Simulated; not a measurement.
All numbers below come from an electronic-structure code, DFT PBE, scalar-relativistic, plane waves, PAW. Settings: cutoff 420 eV, Γ-centred meshes spaced at most about 0.3 Å⁻¹ (2π included), Gaussian smearing. No spin polarisation.

Temperature and zero-point effects are left out.

Compare these two cells of ZnCdTeS4, each relaxed at this level.

A.

```xyz
14
Lattice="-3.8119 3.8347 5.5236 3.8119 -3.8347 5.5236 3.8119 3.8347 -5.5236" Properties=species:S:1:pos:R:3 pbc="T T T"
Zn    0.0000    1.9174    7.1552
Zn    3.8119    1.9174   -1.6316
Cd   -1.9059    1.9174    2.7618
Cd    1.9059    1.9174    2.7618
Te    0.0000    3.8347    0.0000
Te    0.0000    0.0000    0.0000
S     3.8119    0.0706    2.8489
S     0.0000    0.0706    2.6747
S     1.9202    1.9174   -0.0209
S     1.8916    1.9174    5.5446
S     5.7035    1.9174   -0.0209
S     3.8119    3.7641    2.8489
S     0.0000    3.7641    2.6747
S    -1.8916    1.9174    5.5446
```

B.

```xyz
14
Lattice="-3.7614 3.8549 5.5894 3.7614 -3.8549 5.5894 3.7614 3.8549 -5.5894" Properties=species:S:1:pos:R:3 pbc="T T T"
Zn    1.8807   -1.9274    2.7947
Zn    1.8807    1.9274   -2.7947
Cd    3.7614    1.9274    1.6733
Cd    0.0000    1.9274    3.9161
Te    0.0000    0.0000    0.0000
Te    0.0000    3.8549    0.0000
S     0.0000    4.1230    2.6745
S     3.7614   -0.2682    2.9149
S     3.7614    3.5867   -2.9149
S     0.0000    0.2682    8.5043
S     1.8721    5.7823    0.1358
S     1.8892    1.9274    5.7252
S     1.8892   -1.9274    5.4536
S     1.8721    1.9274   -0.1358
```

Question: Which placement of the atoms is lower in energy, and by how much?

Answer: They are level within the accuracy (3 meV/atom apart, with A the lower in these runs). The two share one framework of sites and differ in which element sits where. A has space group Imma (No. 74), 23.1 Å³/atom and a gap of 0.65 eV on its mesh; B has space group Imma (No. 74), 23.2 Å³/atom and a gap of 0.82 eV. Counting S atoms around Cd, Te and Zn (those within 1.25 times the shortest such distance or 1.15 times the sum of covalent radii, 1.27 where that leaves under three), A has Zn 4, Cd 6, Te 6 and B has Zn 6, Cd 4, Te 6. Both come from invented guesses.

Spin–orbit coupling, which can matter for Te, is left out. Kohn–Sham gaps at this level usually fall short of measured ones. The missing spin–orbit coupling can work the other way here.
